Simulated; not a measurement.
## Relaxing iron (dhcp)

These are results of an electronic-structure code, DFT, r2SCAN, plane waves (500 eV) with PAW, scalar-relativistic, not measurements. The PAW files were generated under PBE, with cores re-solved for the functional.

k-point mesh 14×14×4, Fermi-Dirac smearing 0.05 eV, starting moments 2.50 ×4 μB. Cell and atoms relax.

Starting structure:

```
Fe
1.0
     2.55376    0.00000    0.00000
    -1.27688    2.21162    0.00000
     0.00000    0.00000    8.34057
Fe
4
Direct
  0.00000 0.00000 0.00000
  0.00000 0.00000 0.50000
  0.33333 0.66667 0.25000
  0.66667 0.33333 0.75000
```

Problem. What cell does the relaxation end in?

Solution. P6_3/mmc (spin ignored) with a = 2.557 Å, c = 8.588 Å (c/a = 3.359); 12.15 Å³ per atom against 11.78 at the start (3.2 %).

Problem. How much energy does the relaxation gain?

Solution. 9.5 meV per atom.

Path of the relaxation (the plane waves are chosen anew near the end, which can shift the energy a little):

| step | E − E(final) (meV/atom) | V (Å³/atom) | P (GPa) | max force (eV/Å) |
| --- | --- | --- | --- | --- |
| 0 | 9.45 | 11.777 | 5.86 | 0.000 |
| 1 | 2.35 | 12.019 | 1.76 | 0.000 |
| 2 | 0.78 | 12.138 | 0.06 | 0.000 |
| 3 | 0.56 | 12.148 | 0.02 | 0.000 |
| 4 | 0.00 | 12.148 | 0.06 | 0.000 |
| 5 | 0.01 | 12.152 | -0.01 | 0.000 |
| 6 | 0.00 | 12.152 | 0.00 | 0.000 |

Problem. Which magnetic state does it end in?

Solution. ferromagnetic, net 2.80 μB per atom; moments 2.92 ×4 μB.

The r2SCAN relaxation behind this (4 atoms in its input) took 7.1 min on one thread of Intel Xeon Platinum 8259CL (Skylake/Cascade Lake). Launch command: `dft run input.yaml --threads 1 --pin off --max-ram 3584MiB --backend cpu --events-out ev --progress --plain --runs-dir out`. The host was shared, so the time is rough. The program was a development build.
